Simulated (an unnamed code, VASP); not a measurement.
# One calculation of BeSe, two programs

POSCAR

```
BeSe
1.0
    0.0000000000      2.6403991900      2.5335443254
    2.6403991900      0.0000000000      2.5335443254
    2.6403991900      2.6403991900      0.0000000000
Be Se
1 1
Direct
    0.0000000000      0.0000000000      0.0000000000
    0.2500000000      0.2500000000      0.2500000000
```

Contents of INCAR.step1:

```
SYSTEM = BeSe
PREC = Accurate
ENCUT = 520
ISMEAR = 0
SIGMA = 0.01
LREAL = .False.
LASPH = .True.
NELM = 100
NBANDS = 11
GGA = PE
ALGO = Normal
EDIFF = 1E-4
LWAVE = .True.
LCHARG = .False.
```

The input INCAR.step2:

```
SYSTEM = BeSe
PREC = Accurate
ENCUT = 520
EDIFF = 1E-6
ISMEAR = 0
SIGMA = 0.01
LREAL = .False.
LASPH = .True.
NELM = 100
ALGO = Normal
ISIF = 2
LWAVE = .False.
LCHARG = .False.
METAGGA = R2SCAN
LMIXTAU = .True.
NBANDS = 11
ISTART = 1
```

The input KPOINTS:

```
regular mesh
0
Gamma
  8 8 8
  0 0 0
```

Input for the unnamed code:

```yaml
crystal:
  lattice:
    - [0.0, 2.64039919, 2.5335443254]
    - [2.64039919, 0.0, 2.5335443254]
    - [2.64039919, 2.64039919, 0.0]
  atoms:
    - { symbol: Be, position: [0.0, 0.0, 0.0] }
    - { symbol: Se, position: [0.25, 0.25, 0.25] }
kpoints:
  mp_grid: { grid: [8, 8, 8] }
  band_path:
    path:
      - [0.0, 0.0, 0.0]
      - [-0.5, -0.5, 0.0]
      - [-0.375, -0.375, 0.25]
      - [-0.375, 0.0, 0.375]
      - [0.0, 0.0, 0.5]
      - [-0.5, -0.25, 0.25]
    npoints: 1
hamiltonian:
  xc: r2scan
scf:
  occupations: { method: fixed }
  n_extra_bands: 4
output:
  forces: true
  stress: true
  eigenvalues: true
```

Change from the starting cell: epitaxial_xy strain +2.3%.

Alike in both runs: task single point; functional r2SCAN; k mesh 8 × 8 × 8; no spin polarisation.

|  | VASP | unnamed code |
| --- | --- | --- |
| version | VASP 6.6.1 | unnamed code |
| potentials or method | VASP PAW PBE potentials, release 64 (Be, Se) | plane waves, PAW |
| plane-wave cutoff (eV) | 520 | 500 |
| occupations | gaussian, width 0.01 eV | fixed |
| valence electrons in the cell | 8 | 18 |

VASP gave:

* gap on the k mesh at the Fermi level (eV): 2.86
* pressure (GPa): -1.8
* largest component of the traceless stress (GPa): 2.05

Task: Estimate the unnamed code's values.

Result: gap on the k mesh at the Fermi level (eV): 2.86; pressure (GPa): -2.0; largest component of the traceless stress (GPa): 2.07.

The two sets of potentials don't hold the same shells in valence.

Caveats: the PAW data sets were made with another functional, which shifts forces and pressure a little (VASP). A k mesh can miss the band edges.
